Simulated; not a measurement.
Polymorphs of Si₅C₂

Method: DFT PBE, scalar-relativistic, plane waves, PAW. Settings: cutoff 420 eV, Γ-centred meshes spaced at most about 0.3 Å⁻¹, and about 0.25 Å⁻¹ or finer for metals (2π included), Gaussian smearing. No spin polarisation.

Formation energies are uncorrected and refer to the elements' standard structures at the same level.

Temperature and zero-point effects are left out. Only the structures computed here compete, so a lower one can exist. The reference form of C is held partly by dispersion forces, which this level lacks.

Invented guesses were relaxed alike, and ends that match in structure were merged. ΔE counts from the first row. Coordination counts Si atoms around C (those within 1.25 times the shortest such distance or 1.15 times the sum of covalent radii, 1.27 where that leaves under three). The ends were matched against large subsets of the Crystallography Open Database and the Materials Project, so a missing match doesn't prove that a structure is unreported.

| # | reached from | type and space group | atoms | Å³/atom | coordination | ΔE (meV/atom) | gap on mesh (eV) | in databases |
| --- | --- | --- | --- | --- | --- | --- | --- | --- |
| 1 | a cell proposed by chemical analogy | R3m (No. 160) | 14 | 13.4 | C 4 | 0 | 0.00 | no match |
| 2 | a cell proposed by chemical analogy | I4_1/amd (No. 141) | 14 | 14.1 | C 4 | 51 | 0.00 | no match |
| 3 | Ga2Te5 type (I4/m), changed on relaxing | I4/mmm (No. 139) | 7 | 14.1 | C 4 | 301 | 0.00 | no match |

The lowest: Space group R3m (No. 160), trigonal, a = 3.101 Å, c = 67.462 Å. Si on its first site has 4 C at 1.89–1.90 Å; Si on its second site has 4 Si at 2.56–2.58 Å and 6 Si at 3.10 Å; Si on its third site is surrounded by 3 Si at 2.41 Å, 1 Si at 2.58 Å and 6 Si at 3.10 Å; around Si on its fourth site lie 1 C at 1.90 Å and 3 Si at 2.41 Å; C on its first site has 4 Si at 1.90 Å; 9 more sites not described. Its energy over the elements is +0.21 eV/atom. The separate elements lie lower, so it is unstable against them. An observed structure of this formula, if there is one, may be missing.

Space group R3m:H (No. 160). a = 3.101 Å, b = 3.101 Å, c = 67.462 Å, α = 90.00°, β = 90.00°, γ = 120.00°
| atom | site | symmetry | x | y | z |
| --- | --- | --- | --- | --- | --- |
| Si | 3a | 3m | 0.6667 | 0.3333 | 0.0603 |
| Si | 3a | 3m | 0.0000 | 0.0000 | 0.2940 |
| Si | 3a | 3m | 0.0000 | 0.0000 | 0.3322 |
| Si | 3a | 3m | 0.0000 | 0.0000 | 0.0229 |
| Si | 3a | 3m | 0.3333 | 0.6667 | 0.0978 |
| Si | 3a | 3m | 0.3333 | 0.6667 | 0.2312 |
| Si | 3a | 3m | 0.3333 | 0.6667 | 0.2669 |
| Si | 3a | 3m | 0.0000 | 0.0000 | 0.1352 |
| Si | 3a | 3m | 0.6667 | 0.3333 | 0.1726 |
| Si | 3a | 3m | 0.6667 | 0.3333 | 0.2080 |
| C | 3a | 3m | 0.6667 | 0.3333 | 0.0884 |
| C | 3a | 3m | 0.0000 | 0.0000 | 0.0511 |
| C | 3a | 3m | 0.3333 | 0.6667 | 0.1259 |
| C | 3a | 3m | 0.0000 | 0.0000 | 0.1635 |

The second: Space group I4_1/amd (No. 141), tetragonal, a = 3.384 Å, c = 34.553 Å. Si on a site of symmetry 2mm has 2 C at 1.96 Å and 2 Si at 2.30 Å; Si on a second site of symmetry 2mm is surrounded by 2 C at 1.98 Å and 2 Si at 2.27 Å; Si on a site of symmetry -4m2 is surrounded by 4 Si at 2.27 Å; C is surrounded by 4 Si at 1.96–1.98 Å. Counting Si atoms around C, the first and the second both have C 4. The first and the second both hold Si–Si nets. Cells relaxed within their symmetry can be saddle points. Some structure types and database cells were kept out of the candidates from the start, so a known form may be missing.
